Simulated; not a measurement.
Relaxed sheet of Nb₂N (a trial structure of the M2X type):

```
Nb N
1.0
     3.11649    0.00000    0.00000
    -1.55824    2.69896    0.00000
     0.00000    0.00000   30.00000
Nb N
2 1
Direct
  0.33333 0.66667 0.53770
  0.66667 0.33333 0.46230
  0.00000 0.00000 0.50000
```

Method: DFT PBE+D3(BJ), scalar-relativistic, plane waves, PAW. Plane waves to 420 eV, a k mesh through Γ of 18×18×1 on the computed 3-atom cell and Gaussian smearing (0.10 eV); no spin polarisation. No periodic images along c.

Atoms relax at each strain; stress is positive in compression. Unstrained: gap none (metal or semimetal), thickness 2.262 Å.

Question: How does it respond to strain along x (y held) of -2, +2, +5 %?

Answer:
| strain (%) | ΔE (meV/cell) | σxx (N/m) | σyy (N/m) | gap | thickness (Å) |
| --- | --- | --- | --- | --- | --- |
| -2 | 20.0 | 3.64 | 0.92 | none (metal or semimetal) | 2.295 |
| +2 | 17.9 | -3.56 | -0.98 | none (metal or semimetal) | 2.236 |
| +5 | 111.0 | -8.03 | -2.15 | none (metal or semimetal) | 2.198 |

Spin polarisation was left out, and a magnetic state may lie lower.

Wall-clock times with 3 atoms in the input, where recorded: PBE+D3(BJ) cell relaxation, 76 s; PBE+D3(BJ) relaxation (3 runs), 2.2 to 2.8 min each. They ran on one thread of Intel Xeon Platinum 8259CL (Skylake/Cascade Lake). This isn't a like-for-like benchmark. The hosts were shared with other jobs. The program was a development build.
